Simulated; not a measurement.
# PbI2: energies, forces and stress near the listed structure

A set of self-consistent runs on PbI2 under moves of single atoms, distortions along a subgroup's directions, swapped elements, distortions that keep the symmetry, other functionals, to map its energy surface near the listed cell.

Program: an electronic-structure code. Level of theory: DFT PBE, scalar-relativistic, plane waves, PAW. These are calculated values, not measurements.

## 1. Starting point

Symmetry: P-3m1, No. 164, trigonal system. Conventional cell: a = 4.555 Å, b = 4.555 Å, c = 6.977 Å, α = 90.00°, β = 90.00°, γ = 120.00°. Around Pb (site symmetry -3m) lie 6 I at 3.21 Å. Around I (site symmetry 3m) lie 3 Pb at 3.21 Å.

Coordinates:

```xyz
3
Lattice="4.5550 0.0000 0.0000 -2.2775 3.9447 0.0000 0.0000 0.0000 6.9770" Properties=species:S:1:pos:R:3 pbc="T T T"
Pb    0.0000    0.0000    0.0000
I     0.0000    2.6298    1.8489
I     2.2775    1.3149    5.1281
```

The structure comes from the Crystallography Open Database.

## 2. Substitution of an element: Pb → Ge, probe on a coarse mesh

What differs from the listed cell: Ge takes all sites of Pb, and lengths are scaled by 0.963 as a first guess of the size; strain xx, yy, zz, yz, xz, xy = +5.5, +5.5, -0.5, +0.0, +0.0, +0.0 %; atoms moved by 0.25 Å root mean square, at most 0.31 Å.

Input file input.yaml:

```yaml
crystal:
  lattice:
    - [4.629816687, 0.0, 0.0]
    - [-2.3149083435, 4.0095388658, 0.0]
    - [0.0, 0.0, 6.6883776361]
  atoms:
    - { symbol: Ge, position: [0.0, 0.0, 0.0] }
    - { symbol: I, position: [0.3333333333, 0.6666666667, 0.3088850821] }
    - { symbol: I, position: [0.6666666667, 0.3333333333, 0.6911149179] }
basis:
  ecutwfc: 420
kpoints:
  mp_grid: { grid: [6, 6, 4] }
hamiltonian:
  xc: pbe
scf:
  occupations: { method: gaussian, width: 0.1 }
output:
  forces: true
  stress: true
  eigenvalues: true
```

## 3. One element swapped: Pb → Ge

Changes to input.yaml since step 2:

```diff
@@ -12,3 +12,3 @@
 kpoints:
-  mp_grid: { grid: [6, 6, 4] }
+  mp_grid: { grid: [9, 9, 4] }
 hamiltonian:
@@ -16,3 +16,3 @@
 scf:
-  occupations: { method: gaussian, width: 0.1 }
+  occupations: { method: gaussian, width: 0.02 }
 output:
@@ -21 +21,2 @@
   eigenvalues: true
+  populations: true
```

## 4. A single atom displaced

Input file input.yaml:

```yaml
crystal:
  lattice:
    - [4.5550018558, 0.0, 0.0]
    - [-2.2775009279, 3.9447473214, 0.0]
    - [0.0, 0.0, 6.977]
  atoms:
    - { symbol: Pb, position: [0.0, 0.0, 0.0] }
    - { symbol: I, position: [0.3600433663, 0.656635606, 0.2660305289] }
    - { symbol: I, position: [0.6666666667, 0.3333333333, 0.735] }
basis:
  ecutwfc: 420
kpoints:
  mp_grid: { grid: [9, 9, 4] }
hamiltonian:
  xc: pbe
scf:
  occupations: { method: gaussian, width: 0.02 }
output:
  forces: true
  stress: true
  eigenvalues: true
```

## 5. Strain and moves within the space group

Input file input.yaml:

```yaml
crystal:
  lattice:
    - [4.6273808353, 0.0, 0.0]
    - [-2.3136904176, 4.0074293563, 0.0]
    - [0.0, 0.0, 7.71579453]
  atoms:
    - { symbol: Pb, position: [0.0, 0.0, 0.0] }
    - { symbol: I, position: [0.3333333333, 0.6666666667, 0.2702662099] }
    - { symbol: I, position: [0.6666666667, 0.3333333333, 0.7297337901] }
basis:
  ecutwfc: 420
kpoints:
  mp_grid: { grid: [9, 9, 4] }
hamiltonian:
  xc: pbe
scf:
  occupations: { method: gaussian, width: 0.02 }
output:
  forces: true
  stress: true
  eigenvalues: true
```

## 6. A distortion of lower symmetry

Input file input.yaml:

```yaml
crystal:
  lattice:
    - [4.4030925439, 0.1309107533, 0.1822000742]
    - [-2.0881742339, 3.8786213377, -0.1821842528]
    - [0.27908, -0.16109893, 6.84290206]
  atoms:
    - { symbol: Pb, position: [0.0141461428, -0.0141461428, -0.0030277446] }
    - { symbol: I, position: [0.3445220708, 0.6554779292, 0.3025788687] }
    - { symbol: I, position: [0.6413317865, 0.3586682135, 0.7004488759] }
basis:
  ecutwfc: 420
kpoints:
  mp_grid: { grid: [9, 9, 4] }
hamiltonian:
  xc: pbe
scf:
  occupations: { method: gaussian, width: 0.02 }
output:
  forces: true
  stress: true
  eigenvalues: true
```

## 7. A single atom displaced

Input file input.yaml:

```yaml
crystal:
  lattice:
    - [4.5550018558, 0.0, 0.0]
    - [-2.2775009279, 3.9447473214, 0.0]
    - [0.0, 0.0, 6.977]
  atoms:
    - { symbol: Pb, position: [-0.0047097608, -0.0492350927, 0.0098065071] }
    - { symbol: I, position: [0.3333333333, 0.6666666667, 0.265] }
    - { symbol: I, position: [0.6666666667, 0.3333333333, 0.735] }
basis:
  ecutwfc: 420
kpoints:
  mp_grid: { grid: [9, 9, 4] }
hamiltonian:
  xc: pbe
scf:
  occupations: { method: gaussian, width: 0.02 }
output:
  forces: true
  stress: true
  eigenvalues: true
```

## 8. Functional and cell changed: LDA

Input file input.yaml:

```yaml
crystal:
  lattice:
    - [4.6157655806, 0.0, 0.0]
    - [-2.3078827903, 3.9973702507, 0.0]
    - [0.0, 0.0, 7.07007318]
  atoms:
    - { symbol: Pb, position: [0.0, 0.0, 0.0] }
    - { symbol: I, position: [0.3333333333, 0.6666666667, 0.265] }
    - { symbol: I, position: [0.6666666667, 0.3333333333, 0.735] }
basis:
  ecutwfc: 420
kpoints:
  mp_grid: { grid: [9, 9, 4] }
hamiltonian:
  xc: lda
scf:
  occupations: { method: gaussian, width: 0.02 }
output:
  forces: true
  stress: true
  eigenvalues: true
```

What does the calculation give? Wanted: for each run, case; energy; pressure; largest force.

As calculated:

```
step                                     case  energy (meV/atom)  pressure (GPa)  largest force (eV/Å)  gap on the mesh (eV)
   3             one element swapped: Pb → Ge                n/a            -3.9                  1.52                  1.53
   4                  a single atom displaced               +0.0             1.9                  0.33                  2.21
   5  strain and moves within the space group              +14.9            -1.7                  0.63                  2.41
   6           a distortion of lower symmetry              +96.7             1.2                  0.83                  1.51
   7                  a single atom displaced              +12.9             2.2                  0.59                  2.26
   8         functional and cell changed: LDA                n/a            -2.0                  0.25                  2.07
```

Energies are counted from step 4, with the smearing taken to zero. Other atoms or functionals have another zero of energy (n/a). 

**Reading.** Among the distorted cells of the listed formula and level the largest force, 0.83 eV/Å, acts on I2 in step 6. Among the distorted cells the gap runs from 1.51 eV to 2.41 eV. These runs have no spin-orbit coupling; with I, Pb it would split and shift bands.

Wall time of the runs with 3 atoms in the input: LDA single point, 10 s; PBE single point (6 runs), 5.7 to 60 s each. They ran on one thread (processor not recorded). Each time covers all that its run computed. The program was a development build.
